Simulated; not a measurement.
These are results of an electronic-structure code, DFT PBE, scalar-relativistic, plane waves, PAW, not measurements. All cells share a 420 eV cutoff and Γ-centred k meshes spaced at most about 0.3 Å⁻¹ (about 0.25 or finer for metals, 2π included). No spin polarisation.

Temperature and zero-point effects are left out.

Problem. Which of these relaxed structures of Sn3SbSe is the lowest in energy?
A. Space group R3m (No. 160), trigonal, a = 6.853 Å, c = 13.431 Å. Around Sn lie 1 Se at 2.87 Å, 1 Sb at 2.95 Å, 1 Se at 3.14 Å, 2 Sn at 3.20 Å and 2 Sn at 3.66 Å; Sb is surrounded by 3 Sn at 2.95 Å; Se is surrounded by 3 Sn at 2.87 Å and 3 Sn at 3.14 Å.
B. Space group Pm-3m (No. 221), cubic, a = 5.543 Å. Sn is surrounded by 2 Se at 2.77 Å, 4 Sb at 3.92 Å and 8 Sn at 3.92 Å; around Sb lie 12 Sn at 3.92 Å (long contacts); Se has 6 Sn at 2.77 Å.
C. Space group Pm-3m (No. 221), cubic, a = 5.762 Å. Sn has 2 Sb at 2.88 Å, 4 Se at 4.07 Å and 8 Sn at 4.07 Å; Sb has 6 Sn at 2.88 Å; Se has 12 Sn at 4.07 Å (long contacts).

Solution. A. The next of these, B, lies 225 meV/atom higher. Forms: A R3m; B antiperovskite type, Pm-3m; C antiperovskite type, Pm-3m. Counting Sb or Se atoms around Sn (for each partner element, those within 1.25 times its shortest distance or 1.15 times the sum of covalent radii, where it is the nearest in units of that sum or under 1.3): A has Sn 3; B has Sn 2; C has Sn 2. All come from invented guesses. Even the lowest of the cells shown lies +0.12 eV/atom against the elements.

Spin–orbit coupling, which can matter for Sb, is left out. Cells relaxed within their symmetry can be saddle points. Some candidate types were left out of the draw beforehand, so a known form may be missing.
